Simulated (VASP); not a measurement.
Write the native input for VASP 6.6.1 that does the following.

```yaml
Task: single point
Functional: LDA
Potentials_or_basis: VASP PAW LDA potentials, release 64 (C, N)
Cutoff: 520 eV
k_mesh: 2 × 2 × 1
Occupations: gaussian, width 0.05 eV
Spin: no spin polarisation
Dipole_correction: no
Further_INCAR_settings: LREAL = Auto; ALGO = Normal; EDIFF = 1e-06; NBANDS = 57
```

The structure of C9N lies in POSCAR:

```
C9N
1.0
    7.3980000000      0.0000000000      0.0000000000
   -3.6990000000      6.4068560000      0.0000000000
    0.0000000000      0.0000000000     11.0000000000
C N
18 2
Direct
    0.0040353737      0.0010688550      0.0930046364
    0.2274117372      0.1125185270      0.0916238182
    0.0046662088      0.3347376623      0.0959616364
    0.2299708680      0.4490517658      0.1047210000
    0.0042631528      0.6680145457      0.0875464545
    0.2268744371      0.7805961301      0.0847373636
    0.3377497544      0.0010082949      0.0843244545
    0.5599140996      0.1126930276      0.0828965455
    0.3394964812      0.3305109402      0.0979240909
    0.5644681960      0.4429955972      0.0866433636
    0.3386954426      0.6709386008      0.0879428182
    0.5586984664      0.7827656810      0.0842344545
    0.6707214972      0.0033943326      0.0841590909
    0.8940019195      0.1135358747      0.0921898182
    0.6730132852      0.3351092954      0.0837165455
    0.8962551087      0.4463131371      0.0874073636
    0.6700317271      0.6700342571      0.0969081818
    0.8962480401      0.7812679105      0.0906708182
    0.3859010693      0.4556615601      0.2572788182
    0.5778166026      0.5678735405      0.2521695455
```

The cell was built by a generator and needn't be a form met in nature.

One way to write it, as run:

INCAR

```
ALGO = Normal
EDIFF = 1E-6
ENCUT = 520
ISIF = 2
ISMEAR = 0
LASPH = True
LCHARG = True
LELF = True
LREAL = Auto
LVHAR = True
LWAVE = False
NBANDS = 57
NELM = 100
PREC = Accurate
SIGMA = 0.05
```

KPOINTS

```
k-points
0
Gamma
  2 2 1
```

Potentials or basis: VASP PAW LDA potentials, release 64 (C, N).

The run is started by

```bash
$ cat potpaw_LDA.64/C/POTCAR potpaw_LDA.64/N/POTCAR > POTCAR
$ mpirun -np 1 vasp_std > vasp.out
```

Results of the run:

```json
{
 "Largest force": "8.136 eV/Å",
 "Band gap on the k mesh": "0.65 eV, direct"
}
```

Caveat: the k mesh is coarse (spacing up to 0.49 Å⁻¹), so the values aren't converged; the standard files for N, O and F lose accuracy on very short bonds.

Wall time 2.4 min on 1 thread of Intel(R) Xeon(R) Platinum 8488C (Sapphire Rapids), on a shared host, peak memory 0.44 GiB.
